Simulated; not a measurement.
Method: DFT PBE, scalar-relativistic, plane waves, PAW. Cutoff 420 eV, Γ-centred meshes of about 0.25 Å⁻¹ or finer for metals and 0.3 Å⁻¹ for insulators (2π included), Gaussian smearing. No spin polarisation.

Relaxed structures of BeCd2S3, with energies over the first row. Coordination counts S atoms around Be and Cd (those within 1.25 times the shortest such distance or 1.15 times the sum of covalent radii; a plus sign parts nearer from farther groups).

```json
{"#": "1", "form": "Cmc2_1", "sites": "Be 4a; Cd 8b; S 8b, 4a", "V (Å³/atom)": "21.4", "coordination": "Be 4, Cd 4", "ΔE (meV/atom)": "0"}
{"#": "2", "form": "Imm2", "sites": "Be 2a; Cd 4d; S 2b, 4d", "V (Å³/atom)": "21.5", "coordination": "Be 4, Cd 4", "ΔE (meV/atom)": "29"}
{"#": "3", "form": "I-4m2", "sites": "Be 2a; Cd 4e; S 4f, 2c", "V (Å³/atom)": "21.6", "coordination": "Be 4, Cd 4", "ΔE (meV/atom)": "64"}
{"#": "4", "form": "P3m1", "sites": "Be 1a; Cd 1c, 1b; S 1b, 1a, 1c", "V (Å³/atom)": "21.9", "coordination": "Be 1+3, Cd 4", "ΔE (meV/atom)": "110"}
```

A further structure, relaxed alike:

Space group Cc (No. 9). a = 6.762 Å, b = 11.931 Å, c = 6.680 Å, α = 90.00°, β = 107.89°, γ = 90.00°
| atom | site | symmetry | x | y | z |
| --- | --- | --- | --- | --- | --- |
| Be | 4a | 1 | 0.5037 | 0.4244 | 0.5063 |
| Cd | 4a | 1 | 0.5048 | 0.0858 | 0.5017 |
| Cd | 4a | 1 | 0.9968 | 0.2398 | 0.5006 |
| S | 4a | 1 | 0.8323 | 0.4147 | 0.6033 |
| S | 4a | 1 | 0.9003 | 0.0609 | 0.6613 |
| S | 4a | 1 | 0.3871 | 0.2756 | 0.6020 |

Question: Place it among the others.

Answer: It falls between rows 1 and 2, 16 meV/atom above row 1, with space group Cc (No. 9) and 21.4 Å³/atom. Counting S atoms around Be and Cd, this cell and row 1 both have Be 4, Cd 4. Be is surrounded by 4 S at 2.12–2.20 Å; around Cd on its first site lie 4 S at 2.54–2.57 Å; Cd on its second site is surrounded by 4 S at 2.54–2.56 Å; around S on its first site lie 1 Be at 2.12 Å and 3 Cd at 2.54–2.56 Å; 2 more sites not described.

With atoms moved at random, row 1, row 2 and the further cell came back. Row 3 and row 4 had no clear such test and can be saddle points.

Wall-clock times, where recorded: PBE cell relaxation (5 runs, 6 to 12 atoms), 1.8 to 5.8 min each on one thread; PBE phonon run, 16 min on 3 threads. They ran on Intel Xeon at 2.7 GHz. Launch command of the longest: `dft run input.yaml --threads 3 --pin off --max-ram 7680MiB --backend cpu --events-out ev --progress --plain --runs-dir out`. The times give a sense of scale, and aren't a controlled comparison. The hosts were shared with other jobs. The program was a development build.
